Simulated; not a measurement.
Method: DFT PBE, scalar-relativistic, plane waves, PAW. All cells share a 420 eV cutoff and Γ-centred k meshes spaced about 0.3 Å⁻¹ or finer (0.25 for metals, 2π included). No spin polarisation.

Relaxed structures of Cd₂S, with energies over the first row. Coordination counts S atoms around Cd (those within 1.25 times the shortest such distance or 1.15 times the sum of covalent radii; the shortest distance is added where it is long for a bond; a slash parts the counts of unlike sites).

| # | form | sites | V (Å³/atom) | coordination | ΔE (meV/atom) |
| --- | --- | --- | --- | --- | --- |
| 1 | P-4m2 | Cd 2f, 1a, 1d; S 2g | 25.6 | Cd 2/4/4 from 3.6 Å | 0 |
| 2 | anti-cadmium iodide type, P-3m1 | Cd 2d; S 1a | 22.6 | Cd 3 | 12 |
| 3 | P3m1 | Cd 1b, 1b, 1c, 1a; S 1a, 1b | 26.9 | Cd 1/1 from 3.1 Å/3/4 | 30 |
| 4 | Cmcm | Cd 4c, 4c; S 4c | 22.6 | Cd 2/4 | 54 |
| 5 | Cmmm | Cd 4i; S 2c | 27.5 | Cd 2 | 147 |

A further structure, relaxed alike:

```cif
data_structure
_symmetry_space_group_name_H-M 'P 1'
_symmetry_Int_Tables_number 1
_cell_length_a 3.9451
_cell_length_b 3.9451
_cell_length_c 9.0019
_cell_angle_alpha 90.000
_cell_angle_beta 90.000
_cell_angle_gamma 90.000
_cell_volume 140.10
loop_
_atom_site_label
_atom_site_type_symbol
_atom_site_fract_x
_atom_site_fract_y
_atom_site_fract_z
_atom_site_occupancy
Cd1 Cd 0.00000 0.50000 0.63743 1
Cd2 Cd 0.50000 0.00000 0.36257 1
Cd3 Cd 0.00000 0.00000 0.00000 1
Cd4 Cd 0.50000 0.50000 0.00000 1
S1 S 0.00000 0.50000 0.34097 1
S2 S 0.50000 0.00000 0.65903 1
```

Task: Where does it fall in the ranking, and at what energy?

Result: It falls between rows 4 and 5, 121 meV/atom above row 1, with space group P4/nmm (No. 129) and 23.4 Å³/atom. Counting S atoms around Cd, this cell has Cd 4 from 3.6 Å/5 and row 1 has Cd 2/4/4 from 3.6 Å. Cd on a site of symmetry 4mm has 5 S at 2.67–2.80 Å; Cd on a site of symmetry -4m2 is surrounded by 4 Cd at 2.79 Å; S is surrounded by 5 Cd at 2.67–2.80 Å.

The k mesh leaves some 4 meV/atom of noise in the energy of each metallic cell. With atoms moved at random, row 1 came back, yet its phonons dip to 10i cm⁻¹, so its stability is open. With atoms moved at random, row 3 ended within 5 meV/atom of its own energy, in a cell of lower symmetry. With atoms moved at random, row 2 came back. Row 4, row 5 and the further cell had no clear such test and can be saddle points.

Wall times, where recorded: PBE cell relaxation (6 runs, 3 to 6 atoms), 22 s to 3.7 min each on one thread; PBE phonon run, 7.5 min on 3 threads. They ran on Intel Xeon 6975P-C (Granite Rapids). Launch command of the longest: `dft run input.yaml --threads 3 --pin off --max-ram 7680MiB --backend cpu --events-out ev --progress --plain --runs-dir out`. The times give a sense of scale, and aren't a controlled comparison. The hosts were shared with other jobs. The program was a development build.
